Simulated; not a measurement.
**Two states of CuRuF6**

```
CELL_PARAMETERS angstrom
2.91536 1.43121 4.09535
-2.14239 4.37449 -0.04650
-2.37468 1.39000 4.07843
ATOMIC_POSITIONS crystal
F 0.75255 0.24471 0.12149
F 0.26198 0.76058 0.86425
F 0.73473 0.60816 0.53370
F 0.25315 0.38591 0.46562
Ru 0.49493 0.50967 0.99756
Cu 0.00010 0.00941 0.99349
F 0.25148 0.13902 0.12952
F 0.74739 0.86626 0.89208
```

Method: PBE, with U_eff = 3.41 eV on Cu d, U_eff = 3.04 eV on Ru d (all-electron-ortho-atomic projectors); PAW, plane waves to 420 eV, 4×4×5 Γ-centred mesh, fermi-dirac occupations (width 0.1478 eV), atoms fixed.

State A: Ru5 up, Cu6 down (collinear spin). State B: Ru5 up, Cu6 up (collinear spin).

**Question.** Which state is lower, and how do they differ?

**Answer.** State B is lower by 1.5 meV an atom at zero smearing.

| state | free energy (meV/atom) | largest moment in a small sphere (μB) | net moment (μB/cell) | gap on mesh (eV) | pressure (GPa) | largest force (eV/Å) |
| --- | --- | --- | --- | --- | --- | --- |
| A | 1.6 | 1.05 | 1.02 | 1.00 | 20.2 | 2.65 |
| B | 0.0 | 1.11 | 3.00 | 0.88 | 20.2 | 2.67 |

Origin: a cell with some sites substituted, so it need not be a known compound. Caveats: an odd or shifted mesh can miss the band edges, so this level's true gap may be smaller; atoms or cell far from equilibrium.

Run times: of two timed runs behind this (inputs of 8 atoms), the shorter took 58 s of wall time and the longer 59 s, on one thread (processor not recorded). The program was a development build.
